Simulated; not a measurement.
# An added Ti started as a split pair with an O atom in rutile TiO2, 73 atoms, charge 0

All numbers come from an electronic-structure code (PAW, plane waves, no spin–orbit coupling) at the single k point (¼, ¼, ¼) without its symmetry partners. The atoms were relaxed with PBEsol in a fixed cell; other functionals are single points on those atoms unless said otherwise. The valence top and gap of the host come from its small cell on a dense mesh, with the band extrema sought between the mesh points, lined up by the mean potential, PBEsol gap 1.87 eV, r²SCAN gap 2.24 eV.

Relaxed structure:

```
Ti O
1.0
     9.18283    0.00000    0.00000
     0.00000    9.18283    0.00000
     0.00000    0.00000    8.81661
Ti O
25 48
Direct
  0.98957 0.99836 0.00007
  0.00104 0.00113 0.33051
  0.00067 0.00239 0.66980
  0.99591 0.50479 0.00033
  0.01843 0.49624 0.32730
  0.01771 0.49624 0.67231
  0.50666 0.99840 0.00053
  0.49540 0.99460 0.33091
  0.49519 0.99566 0.67018
  0.50036 0.49203 0.00018
  0.47846 0.50047 0.32815
  0.47764 0.50075 0.67318
  0.24924 0.24130 0.16470
  0.25021 0.24240 0.50111
  0.24910 0.24250 0.83784
  0.24714 0.75439 0.16271
  0.24591 0.75442 0.49951
  0.24697 0.75546 0.83584
  0.74959 0.25552 0.16675
  0.73359 0.21956 0.50054
  0.74904 0.25566 0.83489
  0.74697 0.74125 0.16573
  0.76259 0.77735 0.50001
  0.74677 0.74125 0.83383
  0.74806 0.49845 0.50026
  0.15205 0.14664 0.00005
  0.15290 0.14701 0.33385
  0.15275 0.14714 0.66689
  0.15100 0.65192 0.00005
  0.15801 0.64743 0.33275
  0.15851 0.64694 0.66804
  0.65345 0.15235 0.00005
  0.65265 0.14271 0.32337
  0.65222 0.14319 0.67717
  0.65285 0.64376 0.00047
  0.66231 0.63501 0.34533
  0.66263 0.63446 0.65486
  0.34518 0.34496 0.00046
  0.33771 0.34986 0.33251
  0.33815 0.34943 0.66781
  0.34415 0.85024 0.00044
  0.34340 0.84975 0.33365
  0.34326 0.84981 0.66668
  0.84329 0.35314 0.00004
  0.83355 0.36241 0.34563
  0.83392 0.36189 0.65514
  0.84273 0.84454 0.00049
  0.84394 0.85368 0.32336
  0.84351 0.85421 0.67716
  0.09612 0.39594 0.16296
  0.09249 0.39352 0.50028
  0.09635 0.39665 0.83719
  0.09369 0.90037 0.16631
  0.09286 0.89761 0.50045
  0.09280 0.89964 0.83403
  0.59158 0.39888 0.17050
  0.57579 0.38238 0.50022
  0.59160 0.39913 0.82978
  0.59317 0.89143 0.16694
  0.59772 0.90203 0.50035
  0.59290 0.89103 0.83334
  0.40337 0.09721 0.16643
  0.40330 0.09924 0.50010
  0.40250 0.09650 0.83423
  0.39988 0.60021 0.16331
  0.40371 0.60337 0.50023
  0.39999 0.60091 0.83765
  0.90320 0.10584 0.16715
  0.89846 0.09483 0.50014
  0.90307 0.10548 0.83361
  0.90459 0.59778 0.17067
  0.92042 0.61451 0.50038
  0.90461 0.59799 0.83004
```

Chemical potentials μ are those of reference phases of the elements at zero temperature by the same functional (the usual solids, diamond for C, grey Sn, and the molecules H2, N2, O2, F2, Cl2, Br2 and S8).

```csv
functional,E(defect) − E(host) − Σ nμ + q·E_VBM (eV),monopole (eV),alignment (eV),formation energy at E_F = VBM (eV),moment (μB),"wall time, shared host"
PBEsol,-1.66,0.00,0.00,-1.66,1.9,38 s on NVIDIA GB300 (relaxation)
```

Problem. Estimate the formation energy and moment that r²SCAN gives on these atoms.

Solution. -1.25 eV at E_F = VBM, moment 2.0 μB.

r²SCAN one-electron levels near the gap (the ten most localised at most), from the host's valence top:

```
level (eV)  spin  filling  atoms sharing it  element of the atom with most weight
     -0.25  down     1.00              43.0                                spread
     -0.23    up     1.00              43.1                                spread
      2.08    up     1.00              14.1                                    Ti
      2.09  down     1.00              11.7                                    Ti
      2.46    up     0.99              32.0                                spread
      2.49    up     0.92              24.8                                spread
      2.53    up     0.09              27.3                                spread
```

All elements are taken at their own reference at once; growth conditions shift these energies, within the limits that competing phases set.

One k point and a cell of this size can leave errors of several tenths of an eV in such numbers.
